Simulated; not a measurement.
Relaxing cobalt (A15)

Method: DFT, PBEsol, plane waves (420 eV) with PAW, scalar-relativistic. (PAW data from PBE, frozen cores regenerated.)

k-point mesh 6×6×6, Fermi-Dirac smearing 0.1 eV, no spin polarisation. Cell and atoms relax.

Starting structure:

```yaml
crystal:
  lattice:
    - [4.457857647, 0.0, 0.0]
    - [0.0, 4.457857647, 0.0]
    - [0.0, 0.0, 4.457857647]
  atoms:
    - { symbol: Co, position: [0.0, 0.0, 0.0] }
    - { symbol: Co, position: [0.5, 0.5, 0.5] }
    - { symbol: Co, position: [0.25, 0.0, 0.5] }
    - { symbol: Co, position: [0.75, 0.0, 0.5] }
    - { symbol: Co, position: [0.5, 0.25, 0.0] }
    - { symbol: Co, position: [0.5, 0.75, 0.0] }
    - { symbol: Co, position: [0.0, 0.5, 0.25] }
    - { symbol: Co, position: [0.0, 0.5, 0.75] }
hamiltonian:
  xc: pbesol
  pseudopotentials:
    kind: paw
    paw:
      Co: "pseudopotentials/Co.paw"
basis:
  ecutwfc: 420
  fft_grid_basis: typed
kpoints:
  mp_grid: { grid: [6, 6, 6], shift: [0, 0, 0] }
magnetization:
  spin_polarized: false
scf:
  occupations: { method: fermi_dirac, width: 0.1 }
relax:
  max_steps: 60
  f_tol: 0.01
  cell: {}
```

Task: The pressure at the start is -18.5 GPa. By how much does the volume change?

Result: From 11.07 to 10.18 Å³ per atom, -8.0 %. The final cell has a = 4.335 Å.

Task: How much energy does the relaxation gain?

Result: 55.7 meV per atom.

Spin polarisation is off here; a magnetic state may lie lower.

Time and hardware: the PBEsol relaxation behind this (8 atoms in its input) took 15 s on 4 threads of Intel Xeon Platinum 8488C (Sapphire Rapids), with a peak memory of 0.58 GiB. Launch command: `dft run input.yaml --threads 4 --pin off --max-ram 8192MiB --backend cpu --events-out ev --progress --plain --runs-dir out`. The host was shared, and the program was a development build.
